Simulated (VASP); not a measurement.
# ZrC: energy along a vibration (SMASS = -2)

ZrC, I4mm (no. 107), 2 atoms in the cell. PBE, energy along a line of displacements; PAW potentials Zr_sv, C (PBE set).

Mode: optical mode at Gamma along x; Step along the mode (Å): 0.01.

## Input

INCAR:
```
GGA      = PE             # functional
PREC     = Accurate       # precision mode
ENCUT    = 600            # plane-wave cutoff, eV
EDIFF    = 1E-8           # SCF threshold, eV
ALGO     = Normal         # electronic algorithm
LREAL    = False          # projectors in reciprocal space
LASPH    = True           # aspherical terms in the spheres
ISMEAR   = 1              # smearing method
SIGMA    = 0.1            # smearing width, eV
ISYM     = 0            
LWAVE    = False          # write WAVECAR
LCHARG   = False          # write CHGCAR
IBRION   = 0              # ionic algorithm
SMASS    = -2           
POTIM    = 1              # step
NSW      = 9              # ionic steps
NELMIN   = 4            
KPAR     = 2             
```

KPOINTS:
```
Automatic mesh
0
Gamma
  14 14 14
  0 0 0
```

POSCAR:
```
ZrC
1.0
    0.0000000000      2.3650000000      2.3650000000
    2.3650000000      0.0000000000      2.3650000000
    2.3650000000      2.3650000000      0.0000000000
Zr C
1 1
Direct
    0.5009839002      0.4990160998      0.4990160998
   -0.0074727594      0.0074727594      0.0074727594

    0.0011634620   0.0000000000   0.0000000000
   -0.0088365380   0.0000000000   0.0000000000
```

Commands:
```
cat potpaw_PBE.64/Zr_sv/POTCAR potpaw_PBE.64/C/POTCAR > POTCAR
mpirun -np 2 vasp_std > vasp.out
```

## Result

- Harmonic frequency (THz, negative if unstable): 12.36
- Force constant (eV/Å²): 6.64
- Cubic term (eV/Å³): 0.0
- Quartic term (eV/Å⁴): -38

Energy along the mode:

| Displacement (Å) | Energy (meV) |
|---|---|
| -0.040 | 5.213 |
| -0.030 | 2.956 |
| -0.020 | 1.322 |
| -0.010 | 0.332 |
| 0.000 | 0.000 |
| 0.010 | 0.332 |
| 0.020 | 1.322 |
| 0.030 | 2.956 |
| 0.040 | 5.213 |

OSZICAR:
```
N       E                     dE             d eps       ncg     rms          rms(c)
DAV:   1     0.115657747365E+03    0.11566E+03   -0.96542E+03 33040   0.150E+03
DAV:   2    -0.149155074294E+02   -0.13057E+03   -0.12334E+03 37848   0.355E+02
DAV:   3    -0.227419550364E+02   -0.78264E+01   -0.76892E+01 60280   0.760E+01
DAV:   4    -0.229514996889E+02   -0.20954E+00   -0.20941E+00 39896   0.871E+00
DAV:   5    -0.229550812434E+02   -0.35816E-02   -0.35813E-02 51040   0.103E+00    0.197E+01
DAV:   6    -0.196090181750E+02    0.33461E+01   -0.16961E+01 37532   0.284E+01    0.765E+00
DAV:   7    -0.194678691892E+02    0.14115E+00   -0.81509E-01 39844   0.722E+00    0.558E+00
DAV:   8    -0.194594553952E+02    0.84138E-02   -0.15285E-01 36236   0.367E+00    0.144E+00
DAV:   9    -0.194548417607E+02    0.46136E-02   -0.34002E-02 40952   0.125E+00    0.479E-01
DAV:  10    -0.194552245184E+02   -0.38276E-03   -0.20325E-03 39080   0.576E-01    0.368E-01
DAV:  11    -0.194549807121E+02    0.24381E-03   -0.78661E-04 37720   0.217E-01    0.284E-02
DAV:  12    -0.194549786842E+02    0.20278E-05   -0.16501E-05 44456   0.427E-02    0.453E-03
[... left out ...]
      7 T=   426. E= -.19403868E+02 F= -.19458869E+02 E0= -.19458808E+02  EK= 0.55001E-01 SP= 0.00E+00 SK= 0.00E+00
      8 T=   426. E= -.19402235E+02 F= -.19457236E+02 E0= -.19457174E+02  EK= 0.55001E-01 SP= 0.00E+00 SK= 0.00E+00
[... last step whole ...]
       N       E                     dE             d eps       ncg     rms          rms(c)
DAV:   1    -0.194549787223E+02    0.22568E-02   -0.17463E-04 58536   0.777E-01    0.104E-03
DAV:   2    -0.194549784273E+02    0.29498E-06   -0.89018E-07 33380   0.905E-03    0.438E-04
DAV:   3    -0.194549784300E+02   -0.27492E-08   -0.19920E-09 23124   0.375E-04    0.298E-04
DAV:   4    -0.194549784325E+02   -0.24540E-08   -0.82461E-10 17664   0.236E-04
      9 T=   426. E= -.19399977E+02 F= -.19454978E+02 E0= -.19454931E+02  EK= 0.55001E-01 SP= 0.00E+00 SK= 0.00E+00
```

Limits: NELMIN = 4 forces that many electronic steps, so a loose EDIFF looks better here than it is.

VASP 6.6.1 took 604 s on 2 cores (Intel Xeon 6975P-C (Granite Rapids)), a shared host.
